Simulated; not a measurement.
Relaxing PtSb (rocksalt structure)

The computed numbers are results of PBE, scalar-relativistic (no spin polarisation) in a plane-wave PAW code at 420 eV, 12×12×12 k-mesh, Gaussian smearing of 0.05 eV; PAW files: the program's generated set soft_2.

The start was a prototype's sites filled with these elements. The Crystallography Open Database lists the compound in space group P63/mmc, so this is a trial structure.

The start:

```
Pt Sb
1.0
     0.00000    2.71848    2.71848
     2.71848    0.00000    2.71848
     2.71848    2.71848    0.00000
Pt Sb
1 1
Cartesian
  2.7185 2.7185 2.7185
  0.0000 0.0000 0.0000
```

The steps in volume:

```
run  level    k-mesh        kind  V (Å³/atom)  P (GPa)  E − E(final) (meV/atom)  gap on the mesh (eV)
  1    PBE  12×12×12  fixed cell        20.09      8.6                     31.9                 metal
  2    PBE  12×12×12  fixed cell        21.24      0.7                      0.3                 metal
  3    PBE  12×12×12  fixed cell        21.36      0.0                      0.0                 metal
```

The cell is relaxed to zero pressure at this level.

The final structure (symmetry read at 0.01 Å). The structure is cubic, space group Fm-3m (No. 225). Conventional cell: a = 5.549 Å, b = 5.549 Å, c = 5.549 Å, α = 90.00°, β = 90.00°, γ = 90.00°. Pt (site symmetry m-3m) is surrounded by 6 Sb at 2.77 Å. Sb (site symmetry m-3m) has 6 Pt at 2.77 Å as nearest neighbours. (Shells end 15 % past the nearest neighbour.)

| atom | site | symmetry | x | y | z |
| --- | --- | --- | --- | --- | --- |
| Pt | 4b | m-3m | 0.5000 | 0.0000 | 0.0000 |
| Sb | 4a | m-3m | 0.0000 | 0.0000 | 0.0000 |

- At the final geometry the gap, band path included, is zero (metallic).
- The equation of state gives B0 = 119 GPa and B0′ = 5.0.
- Against the elements' standard states, run alike and uncorrected, the formation energy is -0.28 eV/atom.

**Reading the result.**

With 33 valence electrons in the calculation's cell and no magnetic order, the bands, two electrons each, can't all be full or empty: band theory demands a metal. (Only strong correlation, outside this picture, could make a Mott insulator of it.)

Scalar-relativistic only: spin–orbit splittings of the heavy atoms' levels are missing. Spin polarisation wasn't tried.

Cost: 11 of the runs behind this (PBE single point; inputs of 2 atoms) needed 1.4 to 11 s of wall time each (median 1.5 s), on 2 threads of Arm Neoverse V2. Launch command: `dft run input.yaml --threads 2 --pin off --max-ram 2662MiB --backend cpu --events-out ev --progress --plain --runs-dir out`. The hosts were shared, and the program was a development build.
